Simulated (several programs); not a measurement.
**What each method gives for Ga4AsP3 (ordering on zincblende)**

An ordered 8-atom cell of Ga4AsP3 on the zincblende lattice (P-4m2), relaxed with r2SCAN in the unnamed code, was computed with several methods. It is tetragonal, P-4m2 (No. 115); a = 3.894 Å, c = 10.999 Å in the conventional setting, 20.85 Å³ an atom. P has 4 Ga at 2.37 Å; Ga has 4 P at 2.37 Å; Ga has 2 P at 2.37 Å and 2 As at 2.43 Å; As has 4 Ga at 2.43 Å. The structure was generated, not taken from experiment, and needn't be the ground state; spin polarisation is off.

```
CELL_PARAMETERS angstrom
3.89390 0.00000 0.00000
0.00000 3.89390 0.00000
0.00000 0.00000 10.99867
ATOMIC_POSITIONS crystal
P 0.00000 0.00000 0.24571
Ga 0.00000 0.50000 0.12277
P 0.50000 0.50000 0.00000
Ga 0.50000 0.00000 0.87723
P 0.00000 0.00000 0.75429
Ga 0.00000 0.50000 0.63157
As 0.50000 0.50000 0.50000
Ga 0.50000 0.00000 0.36843
```

Gaps and times are for a single point on this cell; volume and bulk modulus come from each method's own relaxation or energy curve at fixed shape, which is too stiff where a cell has free coordinates or axes. Times are rough, from shared hosts (Arm Neoverse V1; Arm Neoverse V2), and each method has its own mesh and cell size. A double dagger marks a value from a curve with shape and coordinates held. PM7 (MOPAC): levels, charges or heat of formation failed a check of plausibility, so no values are given. PM6 (MOPAC), PM7 (MOPAC), GFN1-xTB (tblite), GFN2-xTB (tblite) treat a cluster of cells at its zone centre, which samples few k points: where these miss a band edge, the gap comes out too large for that reason alone. Gaps from k meshes are read at a limited set of points (mesh, symmetry points, PBE's band edges), so each method's own least gap may be somewhat smaller. xTB and the PM methods were fitted mostly to molecules, and can miss a solid's gap by electronvolts. Minimal bases can be far off for gaps. Times of the plane-wave rungs are withheld (a dash), since they come from other jobs, hosts and meshes; the meshes of hybrids and Hartree-Fock don't converge their gaps to the digits shown. d marks a direct gap, i an indirect one (no mark: not told apart), a dash a value that wasn't computed or didn't pass its checks.

| method | kind | gap (eV) | own volume (Å³/atom) | bulk modulus (GPa) | atoms computed | processor time |
| --- | --- | --- | --- | --- | --- | --- |
| light PBE (260 eV, its own mesh) | light plane-wave | 1.44 i | – | – | 8 | 5.7 s |
| GFN1-xTB (tblite) | tight binding | 0.76 | – | – | cluster | – |
| GFN2-xTB (tblite) | tight binding | 2.79 | – | – | cluster | – |
| PM6 (MOPAC) | semi-empirical | 4.96 | – | – | cluster | – |
| PM7 (MOPAC) | semi-empirical | – | – | – | cluster | – |
| PBE/SZV (CP2K) | small basis | 1.75 d | – | – | 8 | – |
| PBE | semilocal | 1.42 d | 21.54 | 73‡ | 8 | – |
| r2SCAN | semilocal | 1.71 i | 20.85 | 84‡ | 8 | – |
| PBE/DZVP (CP2K) | small basis | 1.38 d | – | – | 8 | – |
| PBE+SOC | semilocal | 1.37 d | – | – | 8 | – |
| PBE0 | hybrid | 2.74 i | – | – | 8 | – |
| HSE06 | hybrid | 2.08 i | – | – | 8 | – |

Against HSE06 (2.08 eV) the nearest gap at the points sampled is that of PBE/SZV (CP2K) (-0.32 eV) and the farthest that of PM6 (MOPAC) (+2.88 eV). HSE06 is only a yardstick of convenience, and nearness to it can be luck.

Runs without a result: GLLB-SC (GPAW) (single point).

Only the rows marked +SOC include spin-orbit coupling.
